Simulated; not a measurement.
All numbers below come from DFT PBE, scalar-relativistic, plane waves, PAW. Several structures of GeI were relaxed, and the powder pattern of one of them was computed from 10° to 70° in 2θ (λ = 1.5406 Å; lines under 1 % are left out).

Cu Kα1 powder pattern (kinematic, no thermal factors).
```tsv
2θ (°)	relative intensity
24.42	12
28.27	100
40.41	76
47.78	6
50.05	27
58.48	13
64.32	2
66.20	35
```

Question: Which structure gives it?
A.

```cif
data_structure
_symmetry_space_group_name_H-M 'P-6m2'
_symmetry_Int_Tables_number 187
_cell_length_a 3.8538
_cell_length_b 3.8538
_cell_length_c 4.5662
_cell_angle_alpha 90.000
_cell_angle_beta 90.000
_cell_angle_gamma 120.000
_cell_volume 58.73
loop_
_atom_site_label
_atom_site_type_symbol
_atom_site_symmetry_multiplicity
_atom_site_Wyckoff_symbol
_atom_site_fract_x
_atom_site_fract_y
_atom_site_fract_z
_atom_site_occupancy
Ge1 Ge 1 b 0.00000 0.00000 0.50000 1
I1 I 1 e 0.66667 0.33333 0.00000 1
```

B.

```cif
data_structure
_symmetry_space_group_name_H-M 'Pm-3m'
_symmetry_Int_Tables_number 221
_cell_length_a 3.7909
_cell_length_b 3.7909
_cell_length_c 3.7909
_cell_angle_alpha 90.000
_cell_angle_beta 90.000
_cell_angle_gamma 90.000
_cell_volume 54.48
loop_
_atom_site_label
_atom_site_type_symbol
_atom_site_symmetry_multiplicity
_atom_site_Wyckoff_symbol
_atom_site_fract_x
_atom_site_fract_y
_atom_site_fract_z
_atom_site_occupancy
Ge1 Ge 1 a 0.00000 0.00000 0.00000 1
I1 I 1 b 0.50000 0.50000 0.50000 1
```

C.

```cif
data_structure
_symmetry_space_group_name_H-M 'Fm-3m'
_symmetry_Int_Tables_number 225
_cell_length_a 6.3079
_cell_length_b 6.3079
_cell_length_c 6.3079
_cell_angle_alpha 90.000
_cell_angle_beta 90.000
_cell_angle_gamma 90.000
_cell_volume 250.99
loop_
_atom_site_label
_atom_site_type_symbol
_atom_site_symmetry_multiplicity
_atom_site_Wyckoff_symbol
_atom_site_fract_x
_atom_site_fract_y
_atom_site_fract_z
_atom_site_occupancy
Ge1 Ge 4 a 0.00000 0.00000 0.00000 1
I1 I 4 b 0.50000 0.00000 0.00000 1
```

D.

```cif
data_structure
_symmetry_space_group_name_H-M 'Cmcm'
_symmetry_Int_Tables_number 63
_cell_length_a 4.4432
_cell_length_b 13.0732
_cell_length_c 5.4784
_cell_angle_alpha 90.000
_cell_angle_beta 90.000
_cell_angle_gamma 90.000
_cell_volume 318.22
loop_
_atom_site_label
_atom_site_type_symbol
_atom_site_symmetry_multiplicity
_atom_site_Wyckoff_symbol
_atom_site_fract_x
_atom_site_fract_y
_atom_site_fract_z
_atom_site_occupancy
Ge1 Ge 4 c 0.50000 0.51182 0.75000 1
I1 I 4 c 0.50000 0.87522 0.75000 1
```

Answer: C. Its strongest line, at 2θ = 28.27°, has d = λ/(2 sin θ) = 3.154 Å and is the (2 0 0) reflection of the conventional Fm-3m cell with a = 6.308 Å. The others have their strongest lines at 33.2° (A); 33.4° (B); 21.1° (D).

The cells needn't be stable.
